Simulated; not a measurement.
# Polymorphs of SmNb

Method: DFT PBE, scalar-relativistic, plane waves, PAW, and for the lanthanide a 4f-in-core norm-conserving potential. All cells share a 690 eV cutoff and Γ-centred k meshes spaced at most about 0.3 Å⁻¹ (about 0.25 or finer for metals, 2π included). No spin polarisation.

Energies over the elements count from the elements' standard structures at the same level, with no fitted energy shifts.

Temperature and zero-point effects are left out. Only the structures computed here compete, so a lower one can exist.

Invented guesses were relaxed alike, and ends that match in structure were merged. ΔE counts from the first row. Coordination counts all near atoms (those within 1.25 times the shortest distance at each site; a plus sign parts nearer from farther groups; a slash parts the counts of unlike sites). The ends were matched against large subsets of the Crystallography Open Database and the Materials Project, so a missing match doesn't prove that a structure is unreported.

```tsv
#	reached from	type and space group	atoms	Å³/atom	coordination	ΔE (meV/atom)	gap on mesh (eV)	in databases
1	TlF type (P4/nmm)	P4/nmm (No. 129)	4	25.5	Sm 13, Nb 4+5	0	0.00	no match
2	random cell	P-3m1 (No. 164)	4	25.4	Sm 9+3, Nb 3+3	198	0.00	no match
3	NaS type (P6_3/mmc)	P6_3/mmc (No. 194)	8	26.0	Sm 2+6/6+6, Nb 1+1	215	0.00	no match
```

The lowest: Space group P4/nmm (No. 129), tetragonal, a = 3.517 Å, c = 8.250 Å. Sm is surrounded by 5 Nb at 3.21–3.33 Å, 4 Sm at 3.52 Å and 4 Sm at 3.81 Å; around Nb lie 4 Nb at 2.81 Å, 5 Sm at 3.21–3.33 Å and 4 Nb at 3.52 Å. Its energy over the elements is +0.19 eV/atom. A positive value: parting into the elements would lower its energy. An observed structure of this formula, if there is one, may be missing.

```cif
data_structure
_symmetry_space_group_name_H-M 'P4/nmm:1'
_symmetry_Int_Tables_number 129
_cell_length_a 3.5170
_cell_length_b 3.5170
_cell_length_c 8.2498
_cell_angle_alpha 90.000
_cell_angle_beta 90.000
_cell_angle_gamma 90.000
_cell_volume 102.04
loop_
_atom_site_label
_atom_site_type_symbol
_atom_site_symmetry_multiplicity
_atom_site_Wyckoff_symbol
_atom_site_fract_x
_atom_site_fract_y
_atom_site_fract_z
_atom_site_occupancy
Sm1 Sm 2 c 0.50000 0.00000 0.82533 1
Nb1 Nb 2 c 0.50000 0.00000 0.42123 1
```

The second: Space group P-3m1 (No. 164), trigonal, a = 3.409 Å, c = 10.096 Å. Sm has 3 Nb at 3.20 Å, 6 Sm at 3.41 Å and 3 Sm at 3.75 Å; around Nb lie 3 Nb at 2.71 Å, 3 Sm at 3.20 Å and 6 Nb at 3.41 Å. Counting all near atoms, the first has Sm 13, Nb 4+5 and the second has Sm 9+3, Nb 3+3. Cells relaxed within their symmetry can be saddle points. Some candidate types were left out of the draw beforehand, so a known form may be missing.

The lanthanide is trivalent by construction, without f bands, f moments or other valences. The reference runs of the other elements, and any phases without the lanthanide, used 420 eV, which shifts energies against them by under 10 meV/atom. The lanthanide's reference is the lowest of its hcp, dhcp and fcc cells.
